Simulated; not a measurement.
Two states of Ba$_{2}$CuTeO$_{6}$

```
CELL_PARAMETERS angstrom
5.52497 0.00000 0.00000
2.85431 -5.11742 0.00000
0.00000 0.00000 12.43701
ATOMIC_POSITIONS crystal
Cu 0.82600 0.74229 0.22410
O 0.02269 0.87739 0.31533
O 0.15826 0.59671 0.13089
O 0.69313 0.56870 0.12255
O 0.52652 0.86733 0.33707
Te 0.46271 0.46696 0.03770
O 0.06745 0.31455 0.34307
O 0.62011 0.13823 0.11027
Ba 0.52423 0.34890 0.32204
Ba 0.14633 0.08301 0.13392
```

Method: r2SCAN, with U_eff = 1.94 eV on Cu d (all-electron-ortho-atomic projectors); PAW, plane waves to 500 eV, 4×4×1 Γ-centred mesh, fermi-dirac occupations (width 0.1 eV), atoms fixed.

State A: no moments (no spin polarisation). State B: Cu1 down, O5 up, O7 up (collinear spin).

Q: Which state is lower, and how do they differ?

A: State B is lower by 61.6 meV an atom at zero smearing; in free energy at this smearing B lies -56.9 meV an atom from A.

```
state  free energy (meV/atom)  largest moment in a small sphere (μB)  net moment (μB/cell)  gap on mesh (eV)  pressure (GPa)  largest force (eV/Å)
    A                    56.9                                   0.00                  0.00             metal            -2.5                  3.19
    B                     0.0                                   0.91                  1.01              0.13            -1.7                  2.55
```

Origin: a slab in vacuum, so it need not be a known compound. Caveats: the exchange-correlation potential is rough where the density is thin; the k mesh is coarse if the cell is a metal; atoms or cell far from equilibrium; the gap is not wide against the smearing; stress is the mean over slab and vacuum; odd electron count without spin polarisation, so a magnetic state may lie lower.

Time and hardware: of two timed runs behind this (inputs of 10 atoms), the shorter needed 72 s of wall time and the longer 3.2 min, on 2 threads (processor not recorded). The program was a development build.
